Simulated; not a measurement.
The calculation used an electronic-structure code, DFT PBE, scalar-relativistic, plane waves, PAW. Cutoff 420 eV, Γ-centred meshes of about 0.25 Å⁻¹ or finer for metals and 0.3 Å⁻¹ for insulators (2π included), Gaussian smearing. Collinear spin where magnetic atoms keep a moment.

Temperature and zero-point effects are left out.

Two relaxed structures of MoBr5:

A. (ferromagnetic moments up to 0.7 μB)

```
Mo Br
1.0
    -5.39143    5.39143    2.63008
     5.39143   -5.39143    2.63008
     5.39143    5.39143   -2.63008
Mo Br
1 5
Direct
  0.00000 0.00000 0.00000
  0.83848 0.83848 0.67695
  0.16152 0.16152 0.32305
  0.83848 0.16152 0.00000
  0.16152 0.83848 0.00000
  0.50000 0.50000 0.00000
```

B. (ferromagnetic moments up to 0.7 μB)

```
Mo Br
1.0
    -4.45622    4.45622    2.61790
     4.45622   -4.45622    2.61790
     4.45622    4.45622   -2.61790
Mo Br
1 5
Cartesian
  0.0000 0.0000 0.0000
  6.5555 0.7247 0.0000
  0.7247 2.3569 0.0000
  -2.0993 3.7315 2.6179
  3.7315 2.0993 2.6179
  0.0000 0.0000 2.6179
```

Question: Which is lower in energy, and by how much?

Answer: B is lower, by 11 meV/atom. A has space group I4/mmm (No. 139), 51.0 Å³/atom and no gap on its mesh; B has space group I4/m (No. 87), 34.7 Å³/atom and no gap. In A, Mo is surrounded by 4 Br at 2.46 Å and 2 Br at 2.63 Å; Br on a site of symmetry m2m is surrounded by 1 Mo at 2.46 Å; Br on a site of symmetry 4/mmm has 2 Mo at 2.63 Å. In B, around Mo lie 4 Br at 2.47 Å and 2 Br at 2.62 Å; around Br on a site of symmetry m lies 1 Mo at 2.47 Å; Br on a site of symmetry 4/m is surrounded by 2 Mo at 2.62 Å. Both come from trial cells of a structure search, whose lowest cell (C2/m, 35.6 Å³/atom) lies 118 meV/atom below the lower of the two.

The k mesh leaves some 4 meV/atom of noise in the energy of each metallic cell. Weakly bound directions are ill-defined at this level, which has no dispersion term (I4/mmm, I4/m), and this can change margins and order among such cells. The magnetic state reached may not be the lowest. Cells relaxed within their symmetry can be saddle points. Some candidate types were left out of the draw beforehand, so a known form may be missing.

Timing: 3 of the runs behind this (PBE cell relaxation; inputs of 6 to 12 atoms) took 1.7 to 4.4 min of wall time each, on 1 to 4 threads of Intel Xeon 6975P-C (Granite Rapids). Launch command of the longest: `dft run input.yaml --threads 1 --pin off --max-ram 2560MiB --backend cpu --events-out ev --progress --plain --runs-dir out`. The hosts were shared, so the times are rough. The program was a development build.
